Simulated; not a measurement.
**Trial structures of Sc₄SiN: starts and ends**

Theory: DFT PBE, scalar-relativistic, plane waves, PAW. Settings: cutoff 420 eV, Γ-centred meshes spaced at most about 0.3 Å⁻¹, and about 0.25 Å⁻¹ or finer for metals (2π included), Gaussian smearing. No spin polarisation in the final relaxations.

Each guess was relaxed in cell and atoms at zero pressure, within the symmetry of its start. Temperature and zero-point effects are left out. Coordination counts Sc or Si atoms around N (for each partner element, those within 1.25 times its shortest distance or 1.15 times the sum of covalent radii, where it is the nearest in units of that sum or under 1.3; the shortest distance is added where it is long for a bond).

| guess | made from | start group | V start (Å³/atom) | end group | V end (Å³/atom) | coordination at the end | gap on mesh (eV) | E over the lowest end (meV/atom) |
| --- | --- | --- | --- | --- | --- | --- | --- | --- |
| 1 | KClO4 type | F-43m | 17.0 | ? | ? | ? | ? | ? |
| 2 | YbInCu4 type | F-43m | 15.3 | F-43m | 19.2 | N 12 from 3.2 Å | 0 | 1400 |
| 3 | TaVB4 type | P6/mmm | 13.7 | P6/mmm | 17.4 | N 12 from 3.0 Å | 0 | 1147 |
| 4 | Hf4AgPd type | P4/mmm | 17.2 | P4/mmm | 17.1 | N 8 | 0 | 0 |
| 5 | CeAlCo4 type | Cmmm | 16.1 | Cmmm | 23.0 | N 2 | 0 | 488 |

Guess 1 as it starts:

```
CELL_PARAMETERS angstrom
0.00000 3.71107 3.71107
3.71107 0.00000 3.71107
3.71107 3.71107 0.00000
ATOMIC_POSITIONS crystal
Sc 0.61900 0.12700 0.12700
Sc 0.12700 0.12700 0.12700
Sc 0.12700 0.61900 0.12700
Sc 0.12700 0.12700 0.61900
Si 0.50000 0.50000 0.50000
N 0.00000 0.00000 0.00000
```

Q: Predict the end of this guess and its energy over the lowest end.

A: It ends in space group F-43m (No. 216), with a = 8.828 Å, 28.7 Å³/atom and no gap. It lies 0.72 eV/atom over the lowest end, above guess 5 and below guess 3. Counting Sc or Si atoms around N, this end has N 4 and the lowest (guess 4) has N 8.

```xyz
6
Lattice="0.0000 4.4138 4.4138 4.4138 0.0000 4.4138 4.4138 4.4138 0.0000" Properties=species:S:1:pos:R:3 pbc="T T T"
Sc    1.1494    1.1494    1.1494
Sc    1.1494    3.2644    3.2644
Sc    3.2644    3.2644    1.1494
Sc    3.2644    1.1494    3.2644
Si    4.4138    4.4138    4.4138
N     0.0000    0.0000    0.0000
```

The zero of energy is the elements' standard structures at the same level (N₂ as a molecule); no fitted shifts are applied.

Q: Is the lowest end bound against the elements?

A: Yes: its formation energy is −0.47 eV/atom. It lies below the elements, which doesn't yet make it stable against other compounds or structures.

Cells relaxed within their symmetry can be saddle points. A lower structure may well exist outside this small set. Some types were kept out of the candidates beforehand, so the set may lack a known form.

Time and hardware: 5 of the runs behind this (PBE cell relaxation; inputs of 6 atoms) took 26 s to 1.7 min of wall time each (median 52 s), on one thread of Intel Xeon Platinum 8375C (Ice Lake). Launch command: `dft run input.yaml --threads 1 --pin off --max-ram 2560MiB --backend cpu --events-out ev --progress --plain --runs-dir out`. The hosts were shared, so the times are rough. The program was a development build.
